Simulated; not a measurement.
# Two self-consistent states of FeN, part 2 of 2

An SCF can end in more than one state. Here FeN, a borrowed structure type, volume estimated, is run from each state found earlier: which lies lowest, and what else changes?

DFT, PBE, with U_eff = 4.44 eV on Fe d, plane waves, PAW. The steps go on from the part before.

### 4 Run from state B

The input, input.yaml:

```yaml
crystal:
  lattice:
    - [2.128951, 4.257902, 2.128951]
    - [2.128951, 0.0, 2.128951]
    - [-2.128951, 0.0, 2.128951]
  atoms:
    - { symbol: "N", position: [0.0, 0.0, 0.0], spin: 0.0 }
    - { symbol: "N", position: [0.5, 0.0, 0.5], spin: 0.0 }
    - { symbol: Fe, position: [0.0, 0.5, 0.5], spin: 4.0 }
    - { symbol: Fe, position: [0.5, 0.5, 0.0], spin: -4.0 }
  symmetry: { detect: false, time_reversal: true }
kpoints:
  mp_grid: { grid: [7, 7, 7], shift: [0, 0, 0] }
  band_path:
    path:
      - [0.0, 0.0, 0.0]
      - [1.0, 0.0, 0.0]
      - [1.25, 0.25, 0.0]
      - [1.125, 0.375, -0.375]
      - [0.0, 0.0, 0.0]
      - [1.0, 0.5, 0.0]
      - [1.25, 0.25, -0.25]
      - [1.0, 0.0, 0.0]
    npoints: 8
magnetization:
  spin_polarized: true
scf:
  occupations: { method: cold, width: 0.0681 }
  lower_state_search: "off"
  max_iter: 200
hamiltonian:
  pseudopotentials: { kind: paw }
  xc: pbe
  hubbard:
    projectors: all-electron-ortho-atomic
    sites: [{ species: Fe, l: d, u_eff: 4.44 }]
basis:
  ecutwfc: 420
  fft_grid_basis: typed
output:
  forces: true
  stress: true
  eigenvalues: true
  bader: true
  populations: true
  elf: true
  write_potential: true
  volumetric_format: npy
  dos:
    e_range: [-12, 8]
    de: 0.05
    projected: { site_lists: { Fe: [Fe], "N": ["N"] } }
checkpoint:
  read: saved_state
```

Output:

```text
Warning: checkpoint.read: basis.xc_grid differs: saved 1, current 2 (points along each axis for each point of the dense box; where the key is left out runs that use forces, runs that use the stress, dielectric runs by a finite field, finite-displacement phonons, runs of phonons.displacement_patterns under a GGA or a meta-GGA, phonons by method: dfpt, dielectric runs by the response, runs on support functions, runs on PAW files under a meta-GGA or a hybrid on one, runs at kind: all_electron or under a hybrid on a GGA, runs under a text's formulas of a gradient, and runs on PAW files that evaluate rPW86 or Becke's exchange or LYP's correlation can take a finer level, which can go by the root key accuracy; a number is taken as typed: the saved number, typed, holds this deck to the state's level, where the deck is accepted there); the SCF iterates at this deck's level from the saved density; a trajectory continued from that state goes on on another energy surface; basis.xc_grid: 1, typed and accepted, keeps it on the saved one
Warning: RAYON_NUM_THREADS=1 ignored (pool sized by the plan → 1); use --threads N
N: projections on atomic orbitals take those of the free atom [He] 2s2 2p3, of charge +0.00 (hamiltonian.pseudopotentials.projection_atoms); the dataset's partial waves leave at most 9.3e-9 of an orbital's norm unspanned inside its sphere
Fe: projections on atomic orbitals take those of the free atom [Ne] 3s2 3p6 3d6 4s2, of charge +0.00 (hamiltonian.pseudopotentials.projection_atoms); the dataset's partial waves leave at most 1.1e-6 of an orbital's norm unspanned inside its sphere
Engine: dft, aarch64-unknown-linux-gnu
Pseudopotentials: kind: paw
Pseudopotential: N, paw, valence charge 5, recommended cutoff 420 eV (normal), N.paw
Pseudopotential: Fe, paw, valence charge 16, recommended cutoff 420 eV (normal), Fe.paw
Functional definition: PBE
  parameter kappa = 0.804
  parameter beta = 0.06672455060314922
  exchange = pbe_x(kappa = kappa, mu = beta*pi^2/3)
  correlation = pbe_c(beta = beta)
Crystal: 4 atoms, lattice volume = 38.597 Å³
Basis set: ecut = 420 eV, 727 PW (Γ), exchange–correlation on 72×48×48 points (8 copies of the dense FFT grid, shifted against one another)
Bands: 30, of which v1, the nominal top of the filled ones, is band 21 counted from 1 (20 counted from 0)
Symmetry: 1 space group operations
k-points: 172 of 343 (time reversal used)
Non-local potential: N, projectors of the file, l = 0: 2, l = 1: 2, l = 2: 1
Non-local potential: Fe, projectors of the file, l = 0: 3, l = 1: 2, l = 2: 3, l = 3: 1
PAW form: soft (Blöchl's): semilocal exchange-correlation on the pseudo side does not see the compensation charge
PAW one-centre angular grid: N, 110 points (default); XC on 64 Gauss nodes
PAW one-centre angular grid: Fe, 590 points (default); XC on 64 Gauss nodes
Initial density: read from a saved state, or passed on in memory by an earlier SCF of this step, an earlier step, the calling program or the single point that the run made first
Starting moments: Σ|m| = 8 μB on 2 of 4 sites; this step starts from the density that it was given
Initial wavefunctions: pseudopotential atomic-orbital guess
Functional: x = pbe(κ = 0.804, μ = 0.2195149727645171), c = pbe(β = 0.06672455060314922)
iter 1 solved again at ethr=5.48e-5 eV; its pass at ethr=3.10e-3 eV (dr2=2.30e-2 eV) is discarded
SCF iter   1: F=—  HF=-9722.389988 eV  |F-HF|=—  |Δ(HF+E_count)|=         —  Δρ=2.06e-2 (↑2.06e-2 ↓2.06e-2)  dr2=2.30e-2  dr2_m=7.28e-2  M=-0.000 μB ∫|m|=7.050 μB  β_m=1.00  ethr=5.48e-5  ⟨swp⟩=1.9  Hψ=49117  notcnv=0
preconditioner: auto → Kerker (q_TF=auto, 2.767 Å⁻¹)  [metal: Δε(μ)=0.009 eV  Ē_g=11.688 eV  σ=0.068 eV  W_gap=0.09  n_scr=14 (ndim 8)  ℏωp=30.5 eV  f_vac=0.000  D(μ)=1.10/eV (n_scr^D=6)]
spin=Collinear: Kerker preconditioning applied to the charge; magnetization (m = ρ↑ − ρ↓) channel mixes plain (no charge-response kernel on spin).
SCF iter   2: F=—  HF=-9722.928738 eV  |F-HF|=—  |Δ(HF+E_count)|=   5.39e-1  S|Δr|=    0.00e0  Δρ=1.06e-2 (↑1.06e-2 ↓1.06e-2)  dr2=1.06e-2  dr2_m=8.30e-4  M=-0.000 μB ∫|m|=7.044 μB  β_m=1.00  ethr=5.47e-5  ⟨swp⟩=2.0  Hψ=20298  notcnv=0
SCF iter   3: F=—  HF=-9723.045547 eV  |F-HF|=—  |Δ(HF+E_count)|=   1.17e-1  S|Δr|=    0.00e0  Δρ=2.82e-3 (↑2.81e-3 ↓2.82e-3)  dr2=8.40e-4  dr2_m=8.97e-5  M=-0.000 μB ∫|m|=7.049 μB  β_m=1.00  ethr=2.53e-5  ⟨swp⟩=2.0  Hψ=17803  notcnv=0
SCF iter   4: F=—  HF=-9723.055162 eV  |F-HF|=—  |Δ(HF+E_count)|=   9.62e-3  S|Δr|=    0.00e0  Δρ=3.43e-4 (↑3.28e-4 ↓3.43e-4)  dr2=4.43e-5  dr2_m=5.96e-6  M=-0.000 μB ∫|m|=7.052 μB  β_m=1.00  ethr=2.00e-6  ⟨swp⟩=2.0  Hψ=16875  notcnv=0
SCF iter   5: F=—  HF=-9723.055254 eV  |F-HF|=—  |Δ(HF+E_count)|=   9.16e-5  S|Δr|=    0.00e0  Δρ=1.64e-4 (↑1.62e-4 ↓1.64e-4)  dr2=1.14e-5  dr2_m=1.30e-6  M=-0.000 μB ∫|m|=7.053 μB  β_m=0.30  ethr=1.05e-7  ⟨swp⟩=2.4  Hψ=17225  notcnv=0
Mixer restart at iter 5: flushing history
spin-set hold released at iteration 5 (site moments contracting): the magnetisation degrees of freedom join the quasi-Newton model from the next iteration; the mixer history was flushed
SCF iter   6: F=—  HF=-9723.055287 eV  |F-HF|=—  |Δ(HF+E_count)|=   3.37e-5  S|Δr|=    0.00e0  Δρ=1.55e-4 (↑1.51e-4 ↓1.55e-4)  dr2=8.67e-6  dr2_m=2.27e-6  M=-0.000 μB ∫|m|=7.053 μB  β_m=0.45  ethr=2.71e-8  ⟨swp⟩=1.0  Hψ=10320  notcnv=0
SCF iter   7: F=—  HF=-9723.055361 eV  |F-HF|=—  |Δ(HF+E_count)|=   7.31e-5  S|Δr|=    0.00e0  Δρ=1.58e-4 (↑1.58e-4 ↓1.58e-4)  dr2=6.80e-6  dr2_m=4.19e-6  M=0.000 μB ∫|m|=7.055 μB  β_m=0.82  ethr=2.06e-8  ⟨swp⟩=2.0  Hψ=15476  notcnv=0
SCF iter   8: F=—  HF=-9723.055400 eV  |F-HF|=—  |Δ(HF+E_count)|=   3.93e-5  S|Δr|=    0.00e0  Δρ=1.54e-4 (↑1.53e-4 ↓1.54e-4)  dr2=5.69e-6  dr2_m=3.96e-6  M=0.000 μB ∫|m|=7.056 μB  β_m=0.45  ethr=1.62e-8  ⟨swp⟩=2.0  Hψ=16938  notcnv=0
SCF iter   9: F=—  HF=-9723.055432 eV  |F-HF|=—  |Δ(HF+E_count)|=   3.22e-5  S|Δr|=    0.00e0  Δρ=1.41e-4 (↑1.39e-4 ↓1.41e-4)  dr2=4.12e-6  dr2_m=3.41e-6  M=0.000 μB ∫|m|=7.056 μB  β_m=0.35  ethr=1.35e-8  ⟨swp⟩=2.1  Hψ=16386  notcnv=0
SCF iter  10: F=—  HF=-9723.055482 eV  |F-HF|=—  |Δ(HF+E_count)|=   5.00e-5  S|Δr|=    0.00e0  Δρ=1.28e-4 (↑1.28e-4 ↓1.28e-4)  dr2=3.51e-6  dr2_m=2.75e-6  M=0.000 μB ∫|m|=7.056 μB  β_m=0.46  ethr=9.80e-9  ⟨swp⟩=2.0  Hψ=17531  notcnv=0
SCF iter  11: F=—  HF=-9723.055558 eV  |F-HF|=—  |Δ(HF+E_count)|=   7.60e-5  S|Δr|=    0.00e0  Δρ=1.22e-4 (↑1.20e-4 ↓1.22e-4)  dr2=3.14e-6  dr2_m=2.48e-6  M=0.000 μB ∫|m|=7.056 μB  β_m=0.55  ethr=8.36e-9  ⟨swp⟩=2.0  Hψ=17557  notcnv=0
SCF iter  12: F=—  HF=-9723.055670 eV  |F-HF|=—  |Δ(HF+E_count)|=   1.12e-4  S|Δr|=    0.00e0  Δρ=1.15e-4 (↑1.13e-4 ↓1.15e-4)  dr2=3.00e-6  dr2_m=2.19e-6  M=0.000 μB ∫|m|=7.056 μB  β_m=0.63  ethr=7.47e-9  ⟨swp⟩=2.3  Hψ=18260  notcnv=0
SCF iter  13: F=—  HF=-9723.055788 eV  |F-HF|=—  |Δ(HF+E_count)|=   1.18e-4  S|Δr|=    0.00e0  Δρ=1.09e-4 (↑1.09e-4 ↓1.04e-4)  dr2=2.74e-6  dr2_m=1.93e-6  M=-0.000 μB ∫|m|=7.056 μB  β_m=0.27  ethr=7.15e-9  ⟨swp⟩=3.5  Hψ=23350  notcnv=0
SCF iter  14: F=—  HF=-9723.055884 eV  |F-HF|=—  |Δ(HF+E_count)|=   9.61e-5  S|Δr|=    0.00e0  Δρ=9.49e-5 (↑9.49e-5 ↓9.49e-5)  dr2=1.58e-6  dr2_m=1.71e-6  M=0.000 μB ∫|m|=7.056 μB  β_m=0.35  ethr=6.52e-9  ⟨swp⟩=3.4  Hψ=23347  notcnv=0
SCF iter  15: F=—  HF=-9723.055999 eV  |F-HF|=—  |Δ(HF+E_count)|=   1.15e-4  S|Δr|=    0.00e0  Δρ=7.30e-5 (↑7.22e-5 ↓7.30e-5)  dr2=1.13e-6  dr2_m=9.46e-7  M=-0.000 μB ∫|m|=7.056 μB  β_m=0.99  ethr=3.75e-9  ⟨swp⟩=3.0  Hψ=24417  notcnv=0
SCF iter  16: F=—  HF=-9723.056105 eV  |F-HF|=—  |Δ(HF+E_count)|=   1.06e-4  S|Δr|=    0.00e0  Δρ=1.06e-4 (↑1.04e-4 ↓1.06e-4)  dr2=2.45e-6  dr2_m=1.92e-6  M=-0.000 μB ∫|m|=7.057 μB  β_m=1.00  ethr=2.70e-9  ⟨swp⟩=3.1  Hψ=24836  notcnv=0
SCF iter  17: F=—  HF=-9723.056112 eV  |F-HF|=—  |Δ(HF+E_count)|=   6.87e-6  S|Δr|=    0.00e0  Δρ=4.28e-5 (↑4.28e-5 ↓3.88e-5)  dr2=4.94e-7  dr2_m=3.02e-7  M=-0.000 μB ∫|m|=7.057 μB  β_m=1.00  ethr=2.70e-9  ⟨swp⟩=2.0  Hψ=17553  notcnv=0
SCF iter  18: F=—  HF=-9723.056114 eV  |F-HF|=—  |Δ(HF+E_count)|=   2.46e-6  S|Δr|=    0.00e0  Δρ=3.48e-5 (↑3.34e-5 ↓3.48e-5)  dr2=2.51e-7  dr2_m=2.05e-7  M=0.000 μB ∫|m|=7.057 μB  β_m=1.00  ethr=1.18e-9  ⟨swp⟩=2.0  Hψ=17566  notcnv=0
SCF iter  19: F=—  HF=-9723.056115 eV  |F-HF|=—  |Δ(HF+E_count)|=   1.29e-6  S|Δr|=    0.00e0  Δρ=3.53e-5 (↑3.53e-5 ↓3.48e-5)  dr2=3.37e-7  dr2_m=1.92e-7  M=-0.000 μB ∫|m|=7.057 μB  β_m=1.00  ethr=5.98e-10  ⟨swp⟩=2.0  Hψ=17547  notcnv=0
SCF iter  20: F=—  HF=-9723.056118 eV  |F-HF|=—  |Δ(HF+E_count)|=   2.34e-6  S|Δr|=    0.00e0  Δρ=5.43e-5 (↑5.43e-5 ↓5.28e-5)  dr2=1.61e-6  dr2_m=3.02e-7  M=0.000 μB ∫|m|=7.057 μB  β_m=0.49  ethr=5.98e-10  ⟨swp⟩=2.0  Hψ=17570  notcnv=0  recentre
SCF iter  21: F=—  HF=-9723.056120 eV  |F-HF|=—  |Δ(HF+E_count)|=   1.90e-6  S|Δr|=    0.00e0  Δρ=2.48e-5 (↑2.41e-5 ↓2.48e-5)  dr2=1.87e-7  dr2_m=9.88e-8  M=-0.000 μB ∫|m|=7.057 μB  β_m=0.55  ethr=5.98e-10  ⟨swp⟩=2.0  Hψ=17568  notcnv=0
SCF iter  22: F=—  HF=-9723.056124 eV  |F-HF|=—  |Δ(HF+E_count)|=   4.40e-6  S|Δr|=    0.00e0  Δρ=1.97e-5 (↑1.91e-5 ↓1.97e-5)  dr2=8.64e-8  dr2_m=6.05e-8  M=-0.000 μB ∫|m|=7.057 μB  β_m=0.92  ethr=2.38e-10  ⟨swp⟩=5.9  Hψ=67217  notcnv=0
SCF iter  23: F=—  HF=-9723.056127 eV  |F-HF|=—  |Δ(HF+E_count)|=   2.58e-6  S|Δr|=    0.00e0  Δρ=1.69e-5 (↑1.69e-5 ↓1.62e-5)  dr2=1.27e-7  dr2_m=3.42e-8  M=0.000 μB ∫|m|=7.057 μB  β_m=0.68  ethr=2.06e-10  ⟨swp⟩=9.0  Hψ=67244  notcnv=0
SCF iter  24: F=—  HF=-9723.056129 eV  |F-HF|=—  |Δ(HF+E_count)|=   2.49e-6  S|Δr|=    0.00e0  Δρ=1.36e-5 (↑1.19e-5 ↓1.36e-5)  dr2=7.25e-8  dr2_m=2.17e-8  M=-0.000 μB ∫|m|=7.057 μB  β_m=0.98  ethr=2.06e-10  ⟨swp⟩=5.3  Hψ=64687  notcnv=0
SCF iter  25: F=-9723.056131 eV  HF=-9723.056131 eV  |F-HF|=2.43e-8  |Δ(HF+E_count)|=   1.62e-6  S|Δr|=    0.00e0  Δρ=1.17e-5 (↑1.06e-5 ↓1.17e-5)  dr2=8.80e-8  dr2_m=1.12e-8  M=0.000 μB ∫|m|=7.057 μB  ethr=1.73e-10  ⟨swp⟩=9.2  Hψ=67856  notcnv=0
SCF 1 converged in 25 iterations: F = -9723.056131 eV  dr2 = 8.80e-8
NSCF: frozen V_eff on 57 k-points
this state was not tested for a lower state beside it, because cold or Methfessel-Paxton smearing, or corrected tetrahedra, fill the levels in a way that the test cannot read (fill_not_monotonic; see scf.lower_state_search)
SCF converged after 25 iterations
Magnetization: 0.0000 μB (21.0000 up, 21.0000 down)
Absolute magnetization: 7.0658 μB (∫|ρ↑−ρ↓|, with the PAW one-centre terms)
Spin contamination: 3.5056 ħ² per cell (⟨S²⟩ above its minimum at these occupations)
Per-site moments (μB) at R_I (Å): [(-0.06563929684799795, 0.8781922875), (0.06564128069610398, 0.8781922875), (3.0414820915002907, 0.8781922875), (-3.041478050317886, 0.8781922875)]
Free energy (F): -9723.056131 eV
Harris-Foulkes:  -9723.056131 eV  (|F-HF|=2.43e-8)
Internal energy: -9723.056796 eV  (E = F + TS)
E sigma→0 (E₀):  -9723.056352 eV
Entropy (-TS):   0.000665 eV (0.166 meV/atom)
Fermi energy:    14.339574 eV
Step filling:    the computed levels leave a gap of 0.0000 eV = 0.0 smearing widths at the electron count; against every level under it full and every level over it empty, smearing changes F+E_penalty+E_count by +0.245 meV and its σ→0 estimate by +0.023 meV
--- Per-component energies (eV) ---
  E_band       = -529.748502
  E_kinetic    = 939.860219
  E_local      = -4940.886772  (includes V_loc(G=0)·N_el)
  E_nonlocal   = 543.416857
  E_hartree    = 2018.173227
  E_xc         = -350.109129
  E_vxc        = -448.542741  (∫ρ·V_xc dr)
  E_hubbard    = 3.162385  (on-site DFT+U / exact-exchange correction)
  E_vhub       = -21.489284  (the Hubbard potential's part of the band-sum identity)
  E_paw        = -2990.011511  (= ΣΔE_a)
  E_vpaw       = -638.476263  (= ΣTr[D̂ρ^β])
  E_aug_tail   = 0.002249  (compensation charges beyond the density's cutoff)
  E_ewald      = -4946.664320
  E_smearing   = 0.000665  (= −TS)
  E_closure    = 0.000000  (closes the sum)
  Σ components = -9723.056131   (vs F -9723.056131, Δ=0.00e0)
--- Forces (eV/Å), atoms counted from 1 ---
  atom   1  N     -0.00000000    -0.00000000    -0.00000001
  atom   2  N     -0.00000000    -0.00000001     0.00000002
  atom   3  Fe     0.00000003     0.00000000     0.00000003
  atom   4  Fe     0.00000002    -0.00000001    -0.00000004
  max |Σ_I F_I| component: 4.60e-8 eV/Å
--- Stress (GPa, compression-positive) ---
       -0.384889      -1.547984      -0.191012
       -1.547253      -0.276628      -1.547499
       -0.190960      -1.548232      -0.385110
  P = ⅓ Tr σ = -0.3489 GPa (-3.489 kbar)
--- Band table (eV; the first three rows and the last of 344) ---
  k-point 0 ↑: bands = ["-74.8385", "-71.0739", "-41.8532", "-40.3949", "-40.3063", "-37.4982", "-37.0343", "-37.0004", "-1.6857", "0.4585", "8.1434", "8.9030", "8.9116", "9.8873", "10.3477", "10.8838", "12.1396", "12.1987", "12.2706", "13.8904", "13.9373", "13.9582", "15.9624", "16.0738", "16.9056", "17.6062", "19.5412", "21.9895", "26.5513", "27.1979"]
  k-point 1 ↑: bands = ["-74.8380", "-71.0735", "-41.8551", "-40.3982", "-40.3060", "-37.5005", "-37.0384", "-37.0001", "-1.4607", "0.5488", "8.0774", "8.5041", "9.2659", "9.4847", "10.3167", "10.6276", "11.4042", "12.1687", "12.5319", "13.3707", "13.8824", "14.1823", "16.2720", "16.6524", "17.0068", "17.7990", "20.3446", "22.6837", "26.3224", "26.9925"]
  k-point 2 ↑: bands = ["-74.8372", "-71.0723", "-41.8593", "-40.4054", "-40.3053", "-37.5060", "-37.0477", "-36.9991", "-0.8467", "0.6994", "7.7018", "8.1600", "8.7363", "9.5339", "9.9439", "10.2322", "10.6930", "11.7148", "12.6039", "12.9409", "13.7967", "15.2363", "16.7520", "17.1745", "17.3664", "18.5494", "21.8467", "23.9137", "25.8207", "26.5264"]
  k-point 171 ↓: bands = ["-74.8376", "-71.0731", "-41.8569", "-40.3984", "-40.3093", "-37.5026", "-37.0384", "-37.0044", "-0.4166", "0.0232", "7.9956", "8.1172", "8.4925", "8.9416", "9.1191", "11.0991", "11.4744", "11.9803", "12.2162", "12.4382", "14.1861", "15.7728", "16.7313", "16.9323", "17.8391", "18.7503", "22.7805", "23.7261", "26.3478", "26.6085"]
Occupation matrices written to <dir>
--- Löwdin populations: 4 sites ---
  site symbol       q [e]    m [muB]
     0      N      6.0349    -0.0611
     1      N      6.0348     0.0611
     2     Fe     14.8612     3.2433
     3     Fe     14.8612    -3.2433
  spilling = 0.004951 (of n_electrons = 42.000000)
--- Bader charges: 4 sites ---
  site symbol  charge [e]  shift [e]    m [muB]
     0      N     -1.3537     0.0027    -0.0526
     1      N     -1.3537     0.0027     0.0526
     2     Fe      1.3537     0.0027     3.2372
     3     Fe      1.3537     0.0027    -3.2372
  estimated error of the sums over rays = 4.0e-4 e
```

Wall time 3.2 min (1 thread of an Arm CPU, shared host); peak memory 0.72 GiB.

### 5 What state B looks like

Counts of states in windows (eV from the Fermi level; tetrahedra), total and projected:

```csv
from,to,total,up,down,Fe d,N p
-8.0,-7.0,0.53,0.27,0.27,0.29,0.19
-7.0,-6.0,3.68,1.84,1.84,2.49,1.02
-6.0,-5.0,4.04,2.02,2.02,2.79,1.12
-5.0,-4.0,2.14,1.07,1.07,1.44,0.60
-4.0,-3.0,3.46,1.73,1.73,1.88,1.37
-3.0,-2.0,3.29,1.65,1.65,1.40,1.74
-2.0,-1.0,2.91,1.46,1.46,1.39,1.35
-1.0,0.0,1.76,0.88,0.88,0.65,1.02
0.0,1.0,1.29,0.65,0.65,0.36,0.85
1.0,2.0,0.93,0.46,0.46,0.28,0.61
2.0,3.0,2.96,1.48,1.48,2.62,0.24
3.0,4.0,3.18,1.59,1.59,2.68,0.37
4.0,5.0,1.52,0.76,0.76,1.09,0.34
```

By element, from the tables in the log (a charge is positive for electrons lost): Löwdin charges also hold the electrons that the projection spills.

```csv
element,atoms,Bader charge (e),Bader volume (Å³),Löwdin charge (e),"Bader moment, size (μB)"
N,2,-1.35,10.8,-1.04,0.05
Fe,2,+1.35,8.5,+1.14,3.24
```

Löwdin charges rest on a small set of atomic orbitals that misses 0.5 % of the electrons, so they need not add up to the cell's charge and can differ from Bader's even in sign.

Eigenvalues of the corrected shells' occupation matrices:

```csv
atom,shell,spin,eigenvalues
Fe3,d,up,0.87 0.90 0.99 1.00 1.00
Fe3,d,down,0.07 0.07 0.19 0.22 0.96
Fe4,d,up,0.07 0.07 0.19 0.22 0.96
Fe4,d,down,0.87 0.90 0.99 1.00 1.00
```

The main site moments: Fe3 up, Fe4 down.

### 6 Results

What follows sums up all 2 parts.

```csv
state,free energy (meV/atom),largest site moment (μB),size of the net moment (μB/cell),gap (eV),pressure (GPa),largest force (eV/Å),SCF cycles
A,0.9,3.07,6.00,half-metal,2.0,0.00,12
B,0.0,3.04,0.00,metal,-0.3,0.00,25
```

**Reading.** States B and A are level within 1 meV per atom. They differ in kind: A is a half-metal, B is a metal. At the same volume their pressures differ by 2.3 GPa.

Keep in mind: the k mesh is coarse for a cell without a gap.
